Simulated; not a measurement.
BP, 4H polytype, relaxed with r2SCAN. The symmetry is P6_3mc (No. 186, hexagonal); a = 3.199 Å, c = 10.530 Å in the conventional setting, 11.66 Å³ an atom. Around B lie 4 P at 1.96 Å; around B lie 4 P at 1.96–1.99 Å; around P lie 4 B at 1.96 Å; around P lie 4 B at 1.96–1.99 Å.

4 runs of the program on this cell differ in the functional (and in the settings that go with it). Levels are in eV from each run's valence top; v1 is the last filled band, c1 the first empty one.

Run A, mean stress 0.0 GPa (compression positive):
```
point     v5     v3     v1    c1    c2    c3
    Γ  -1.18  -0.21   0.00  3.28  3.28  3.51
    M  -3.53  -3.33  -2.03  1.52  2.13  2.66
    K  -5.51  -4.01  -2.85  3.26  3.26  3.72
    A  -1.85  -0.47  -0.47  3.79  3.79  3.79
```

Run B, mean stress -1.5 GPa (compression positive):
```
point     v5     v3     v1    c1    c2    c3
    Γ  -1.23  -0.19   0.00  4.70  4.70  4.94
    M  -3.70  -3.48  -2.12  2.76  3.40  3.93
    K  -5.81  -4.18  -2.97  4.51  4.51  5.05
    A  -1.93  -0.48  -0.48  5.17  5.17  5.22
```

Run C, mean stress +1.3 GPa (compression positive):
```
point     v5     v3     v1    c1    c2    c3
    Γ  -1.11  -0.20   0.00  3.10  3.10  3.32
    M  -3.33  -3.13  -1.90  1.34  1.93  2.42
    K  -5.24  -3.80  -2.68  3.00  3.00  3.43
    A  -1.74  -0.44  -0.44  3.53  3.53  3.58
```

Run D, mean stress -1.4 GPa (compression positive):
```
point     v5     v3     v1    c1    c2    c3
    Γ  -1.21  -0.20   0.00  4.01  4.01  4.25
    M  -3.66  -3.44  -2.10  2.06  2.70  3.23
    K  -5.74  -4.14  -2.95  3.80  3.80  4.34
    A  -1.91  -0.47  -0.47  4.47  4.47  4.52
```

Q: Match the runs to PBE, r2SCAN, HSE06, PBE0.

A: A is r2SCAN, B is PBE0, C is PBE, D is HSE06. In order of the gap: PBE 1.34, r2SCAN 1.52, HSE06 2.06, PBE0 2.76 eV. The stress vanishes for r2SCAN, which relaxed the cell.

No spin polarisation. The prototype was imposed, so other structures may be more stable.

The stress of a hybrid is loosely converged in these runs.

The meshes of the hybrids are coarse, so their gaps aren't converged to the digits shown.

Wall time of the runs with 8 atoms in the input: PBE band structure, 6.5 s on 2 threads; r2SCAN single point, 10 s on 2 threads; PBE relaxation, 18 s on 2 threads; r2SCAN relaxation, 31 s on 2 threads; PBE0 single point, 45 s on one NVIDIA H100 GPU, with 2 threads; HSE06 single point, 82 s on one NVIDIA H100 GPU, with 2 threads. They ran on 2 threads of AMD EPYC 7R13 (Zen 3), plus one NVIDIA H100 GPU for 2 of the runs. This isn't a like-for-like benchmark. The hosts were shared with other jobs. The program was a development build.
